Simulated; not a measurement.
HgBr2 built on the 3R-MoS2 prototype, relaxed with r2SCAN+rVV10, was run in a plane-wave code under altered settings. All numbers are computed, without spin polarisation but where a row says otherwise.

```
CELL_PARAMETERS angstrom
1.93827 1.11906 6.63415
-1.93827 1.11906 6.63415
0.00000 -2.23812 6.63415
ATOMIC_POSITIONS crystal
Hg 0.00002 0.00002 0.00002
Br 0.42194 0.42194 0.42194
Br 0.24471 0.24471 0.24471
```

The base run's other keys:
```yaml
kpoints:
  mp_grid: { grid: [6, 6, 6] }
hamiltonian:
  xc: pbesol
scf:
  occupations: { method: fixed }
  n_extra_bands: 4
```

It takes 6 iterations with 1733 plane waves at 420 eV and 32 k points, and leaves a mean stress of -0.47 GPa. The gap over this mesh is 1.131 eV.

Outcomes, with energy and stress as changes against the base:
```tsv
setting	outcome	ΔF (meV/atom)	Δ mean stress (GPa)	gap on the mesh (eV)	iterations
scf.convergence.dr2_threshold: 1e-12	converged	0.0	0.00	1.131	11
basis.ecutwfc: 600	converged	-1.2	0.00	1.131	6
kpoints.mp_grid.grid: [1, 1, 8]	converged, warned	+811	+7.21	1.042	8
scf.occupations: gaussian 0.2	converged	0.0	0.00	1.131	6
scf.occupations: fermi_dirac 0.2	converged	-1.1	+0.03	1.133	6
crystal.symmetry.detect: false	converged	0.0	0.00	1.131	6
basis.ecutwfc: 300	converged, warned	+55	-0.01	1.135	6
basis.ecutrho_ratio: 8	converged	0.0	0.00	1.131	6
scf.occupations: gaussian 0.5	converged	-0.3	+0.01	1.132	6
kpoints.mp_grid.grid: [4, 4, 4]	converged	+7.1	+0.11	1.146	6
scf.mixing.beta: 5.0	refused	–	–	–	–
hamiltonian.xc: r2scan (cutoff then 500 eV)	converged	–	+1.46	1.587	6
hamiltonian.xc: scan	refused	–	–	–	–
```
A dash marks a value that wasn't obtained or can't be compared. Stress is positive in compression. Its mean hides that meshes of lower symmetry stress the axes unequally.

- kpoints.mp_grid.grid: [1, 1, 8]. The free energy moves by +811 meV an atom, the mean stress by +7.21 GPa and the gap on the mesh by -0.089 eV (to 1.042). The mesh breaks the crystal's symmetry, so the stress, and any force that symmetry no longer fixes, lose it too. The mesh is too coarse. Warned: symmetry narrowed by mesh.
- basis.ecutwfc: 300. 1051 plane waves in place of 1733. The free energy moves by +55 meV an atom, the mean stress by -0.01 GPa and the gap on the mesh by +0.004 eV (to 1.135). The basis is too small: these are errors of the cutoff. Warned: cutoff below recommended.
- kpoints.mp_grid.grid: [4, 4, 4]. The free energy moves by +7.1 meV an atom, the mean stress by +0.11 GPa and the gap on the mesh by +0.016 eV (to 1.146). The mesh is too coarse.
- scf.mixing.beta: 5.0. The input is refused before any iteration. Error: invalid value for `scf.mixing.beta`: must be finite and in (0, 1]; got 5
- hamiltonian.xc: r2scan. The cutoff follows the functional, from 420 to 500 eV. The mean stress moves by +1.46 GPa and the gap on the mesh by +0.456 eV (to 1.587). It's another functional on the same cell, so totals aren't comparable.
- hamiltonian.xc: scan. It is rejected at once. Error: YAML parse error: line 13 column 7: hamiltonian.xc: unknown variant `scan`, expected one of […]

Within 1 meV an atom, 0.1 GPa and 0.005 eV of the base stay: scf.convergence.dr2_threshold: 1e-12; scf.occupations: gaussian 0.2; crystal.symmetry.detect: false; basis.ecutrho_ratio: 8; scf.occupations: gaussian 0.5.

Spin-orbit coupling is left out; in compounds of Pb, Bi, Tl or Hg it can lower a gap by up to about 1 eV, split its edges or invert the bands.

Time and hardware: 12 of the runs behind this (inputs of 3 atoms) needed 1.6 to 8.6 s of wall time each (median 3.2 s), on 4 threads (processor not recorded). Of these: PBEsol single point, 2.9 s. Launch command: `dft run input.yaml --threads 4 --pin off --max-ram 3686MiB --backend cpu --events-out ev --progress --plain --runs-dir out`. The program was a development build.
